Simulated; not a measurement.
**Run, K$_{2}$La$_{2}$Ti$_{2}$O$_{7}$**

Input file of the program:

```yaml
crystal:
  lattice:
    - [3.864015, 0.019524, -0.005894]
    - [0.019524, 3.847177, 0.022793]
    - [-0.020666, 0.079919, 13.691454]
  atoms:
    - { symbol: K, position: [0.248366, 0.235165, 0.595114] }
    - { symbol: K, position: [0.739251, 0.762559, 0.403184] }
    - { symbol: La, position: [0.252242, 0.255988, 0.895124] }
    - { symbol: La, position: [0.749092, 0.740706, 0.100713] }
    - { symbol: Ti, position: [0.757318, 0.740715, 0.737918], spin: 1.0 }
    - { symbol: Ti, position: [0.250363, 0.257895, 0.25228], spin: -1.0 }
    - { symbol: O, position: [0.749714, 0.258501, 0.773692] }
    - { symbol: O, position: [0.246792, 0.728837, 0.221793] }
    - { symbol: O, position: [0.765988, 0.256797, 0.230444] }
    - { symbol: O, position: [0.251262, 0.254012, 0.384797] }
    - { symbol: O, position: [0.734057, 0.781809, 0.603633] }
    - { symbol: O, position: [0.254795, 0.25093, 0.076708] }
    - { symbol: O, position: [0.742462, 0.741227, 0.932131] }
kpoints:
  mp_grid: { grid: [5, 5, 2], shift: [0.5, 0.5, 0.5] }
magnetization:
  spin_polarized: true
scf:
  occupations: { method: fermi_dirac }
  lower_state_search: "off"
  max_iter: 200
hamiltonian:
  pseudopotentials: { kind: paw }
  xc: r2scan
total_charge: 1
basis:
  ecutwfc: 500
  fft_grid_basis: typed
output:
  forces: true
  stress: true
  eigenvalues: true
  populations: true
  elf: true
  write_potential: true
  volumetric_format: npy
  dos:
    e_range: [-12, 8]
    de: 0.05
    projected: { site_lists: { K: [K], La: [La], O: [O], Ti: [Ti] } }
checkpoint:
  read: saved_state
```

The saved state is an earlier solution for the same cell, perhaps on another mesh. No atom carries over 0.3 μB, and the net moment is 0.67 μB a cell; the state need not be the lowest.

Output (shortened):

```
SCF iter   1: F=-24632.4537 eV  Δρ=2.23e-3  dr2=4.95e-3  dr2_τ=1.91e-3  dr2_m=1.66e-3  M=0.679 μB ∫|m|=0.839 μB
SCF iter   2: F=-24632.4596 eV  Δρ=1.29e-3  dr2=2.11e-3  dr2_τ=6.56e-4  dr2_m=1.11e-5  M=0.674 μB ∫|m|=0.834 μB  κ⁻¹=1.0e0(r=1)
SCF iter   3: F=-24632.4610 eV  Δρ=5.66e-4  dr2=4.72e-4  dr2_τ=1.19e-4  dr2_m=2.48e-5  M=0.667 μB ∫|m|=0.828 μB  κ⁻¹=1.4e-1(r=2)
SCF iter   4: F=-24632.4611 eV  Δρ=3.84e-4  dr2=2.64e-4  dr2_τ=5.96e-5  dr2_m=8.29e-6  M=0.669 μB ∫|m|=0.828 μB  κ⁻¹=3.1e-2(r=3)
SCF iter   5: F=-24632.4612 eV  Δρ=1.18e-4  dr2=1.13e-4  dr2_τ=1.40e-6  dr2_m=6.64e-6  M=0.668 μB ∫|m|=0.828 μB  κ⁻¹=1.0e-3(r=4)
SCF iter   6: F=-24632.4613 eV  Δρ=1.55e-4  dr2=8.54e-5  dr2_τ=3.74e-6  dr2_m=8.08e-6  M=0.667 μB ∫|m|=0.826 μB
SCF iter   7: F=-24632.4610 eV  Δρ=1.02e-4  dr2=7.36e-5  dr2_τ=1.78e-6  dr2_m=1.07e-6  M=0.667 μB ∫|m|=0.826 μB  κ⁻¹=1.0e0(r=1)
SCF iter   8: F=-24632.4610 eV  Δρ=5.75e-5  dr2=5.96e-5  dr2_τ=7.47e-7  dr2_m=2.71e-8  M=0.668 μB ∫|m|=0.826 μB  κ⁻¹=2.4e-1(r=2)
SCF iter   9: F=-24632.4610 eV  Δρ=3.90e-5  dr2=4.51e-5  dr2_τ=2.89e-7  dr2_m=9.16e-8  M=0.668 μB ∫|m|=0.826 μB  κ⁻¹=7.6e-2(r=3)
SCF iter  10: F=-24632.4611 eV  Δρ=3.41e-5  dr2=2.16e-5  dr2_τ=2.60e-7  dr2_m=6.05e-8  M=0.669 μB ∫|m|=0.827 μB  κ⁻¹=1.5e-2(r=4)
SCF iter  11: F=-24632.4611 eV  Δρ=3.46e-5  dr2=1.14e-5  dr2_τ=3.08e-7  dr2_m=3.22e-8  M=0.669 μB ∫|m|=0.826 μB  κ⁻¹=1.3e-2(r=5)
SCF iter  12: F=-24632.4611 eV  Δρ=1.29e-5  dr2=2.65e-6  dr2_τ=2.17e-8  dr2_m=1.83e-8  M=0.668 μB ∫|m|=0.826 μB  κ⁻¹=9.3e-3(r=6)
SCF iter  13: F=-24632.4611 eV  Δρ=1.04e-5  dr2=1.59e-6  dr2_τ=1.40e-8  dr2_m=1.37e-8  M=0.668 μB ∫|m|=0.826 μB  κ⁻¹=5.8e-3(r=7)
SCF iter  14: F=-24632.4611 eV  Δρ=1.06e-5  dr2=8.52e-7  dr2_τ=2.30e-8  dr2_m=1.35e-9  M=0.668 μB ∫|m|=0.826 μB  κ⁻¹=2.6e-3(r=8)
SCF iter  15: F=-24632.4611 eV  Δρ=5.46e-6  dr2=2.28e-7  dr2_τ=4.57e-9  dr2_m=4.13e-9  M=0.668 μB ∫|m|=0.826 μB  κ⁻¹=8.1e-4(r=8)
SCF iter  16: F=-24632.4611 eV  Δρ=3.19e-6  dr2=1.16e-7  dr2_τ=9.77e-10  dr2_m=2.17e-9  M=0.668 μB ∫|m|=0.826 μB  κ⁻¹=9.4e-4(r=8)
SCF iter  17: F=-24632.4611 eV  Δρ=2.37e-6  dr2=5.57e-8  dr2_τ=1.04e-9  dr2_m=5.56e-10  M=0.668 μB ∫|m|=0.825 μB  κ⁻¹=4.3e-4(r=8)
SCF iter  18: F=-24632.4611 eV  Δρ=1.56e-6  dr2=2.26e-8  dr2_τ=3.60e-10  dr2_m=2.89e-10  M=0.668 μB ∫|m|=0.825 μB  κ⁻¹=5.3e-4(r=8)
SCF iter  19: F=-24632.4611 eV  Δρ=8.50e-7  dr2=5.14e-9  dr2_τ=7.81e-11  dr2_m=1.71e-10  M=0.668 μB ∫|m|=0.825 μB
Magnetization: 0.6679 μB (52.8339 up, 52.1661 down)
Absolute magnetization: 0.8255 μB (∫|ρ↑−ρ↓|, with the PAW one-centre terms)
Spin contamination: 0.0151 ħ² per cell (⟨S²⟩ above its minimum at these occupations)
Per-site moments (μB) at R_I (Å): [(0.0018, 1.0521), (0.0020, 1.0997), (0.0234, 1.0255), (0.0005, 0.9521), (0.1183, 0.7612), (-0.0220, 0.7484), (-0.0068, 0.7894), (0.0141, 0.7650), (0.0571, 0.7815), (0.1548, 0.7484), (-0.0228, 0.7612), (0.0206, 0.9918), (0.0085, 0.9521)]
Free energy (F): -24632.4611 eV
Harris-Foulkes:  -24632.4611 eV  (|F-HF|=1.67e-10)
Internal energy: -24632.3647 eV  (E = F + TS)
E sigma→0 (E₀):  -24632.4129 eV
Entropy (-TS):   -0.0964 eV (-7.414 meV/atom)
Fermi energy:    8.1981 eV
--- Forces (eV/Å), atoms counted from 1 ---
  atom   1  K     -0.1121     0.4449    -1.2112
  atom   2  K      0.1490    -0.1358    -0.1423
  atom   3  La     0.1273    -0.1132     2.7387
  atom   4  La     0.0467     0.1325     2.8317
  atom   5  Ti    -0.5062     1.0491    -3.2978
  atom   6  Ti     0.2184    -0.6593     1.9081
  atom   7  O      0.1068    -0.5393    -0.3350
  atom   8  O      0.3907     1.4050    -0.4484
  atom   9  O     -0.8850    -0.5836    -0.6949
  atom  10  O      0.0064    -0.0476    -1.2072
  atom  11  O      0.3946    -0.8794     4.5179
  atom  12  O      0.0527    -0.1350    -2.3326
  atom  13  O      0.0108     0.0617    -2.3269
--- Stress (GPa, compression-positive) ---
        1.5441      -0.5352      -0.0878
       -0.5352       2.8735      -0.2430
       -0.0878      -0.2430      -4.4043
  P = ⅓ Tr σ = 0.0044 GPa (0.044 kbar)
```

Total energies depend on the potentials used, so only differences within one code and one set of settings carry meaning.

Origin: a cell with a point defect, so it need not be a known compound. Caveats: the k mesh is coarse if the cell is a metal; atoms or cell far from equilibrium; charged cell with a uniform background; f levels without a U or exact exchange are poorly placed.

Timing: the run behind this (13 atoms in its input) took 3.1 min on 2 threads (processor not recorded). The program was a development build.
